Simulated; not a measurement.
The cell is a WTe₂ bilayer, stacking AA; cell and atoms were relaxed with r2SCAN+rVV10. The sheet's in-plane cell has a = 3.536 Å, b = 3.536 Å (γ = 120.0°), and its outermost atoms lie 11.45 Å apart along the normal. Around W lie 6 Te at 2.72 Å; around Te lie 3 W at 2.72 Å.

```xyz
6
Lattice="3.5363 0.0000 0.0000 -1.7682 3.0626 0.0000 0.0000 0.0000 45.8634" Properties=species:S:1:pos:R:3 pbc="T T F"
W     0.0000    2.0417   10.0727
Te    1.7682    1.0209   11.8734
Te    1.7682    1.0209    8.2741
W     0.0000    2.0417   17.9273
Te    1.7682    1.0209   19.7259
Te    1.7682    1.0209   16.1266
```
Periodic in the plane only; c spans the vacuum.

The questions ask for values computed with an electronic-structure code on this geometry. The cell comes from a prototype generator: it can be a known phase or a hypothetical one. Spin polarisation is off.

**Question.** What gap does r2SCAN give, and where are the band edges?

**Answer.** With r2SCAN the gap is 1.17 eV and direct, at K.

**Question.** Estimate the gap with LDA on 12×12×1.

**Answer.** LDA gives a direct gap of 1.05 eV at K. The gap differs by -0.12 eV from r2SCAN's.

**Question.** Estimate the gap with LC-ωPBE on 6×6×1.

**Answer.** The LC-ωPBE gap is direct at K: 5.10 eV. The gap differs by +3.93 eV from r2SCAN's.

**Question.** Roughly how does the cost of the LDA run (12×12×1) compare with r2SCAN's (12×12×1)?

**Answer.** About 0.5 times as much (70 core-seconds against 2.1 core-minutes, on 4 threads of Intel(R) Xeon(R) Platinum 8259CL CPU @ 2.50GHz (Skylake/Cascade Lake) (shared host)).

**Question.** What do these levels agree on?

**Answer.** All these functionals give a gap of the same kind, direct.

No spin-orbit coupling is included; it can move band edges with weight on the heavy atoms by tenths of an eV.

The meshes of the hybrids are coarse, so their gaps aren't converged to the digits shown.

For some runs the program warns that the potential is rough where the density is thin, which bears on empty states near the vacuum.
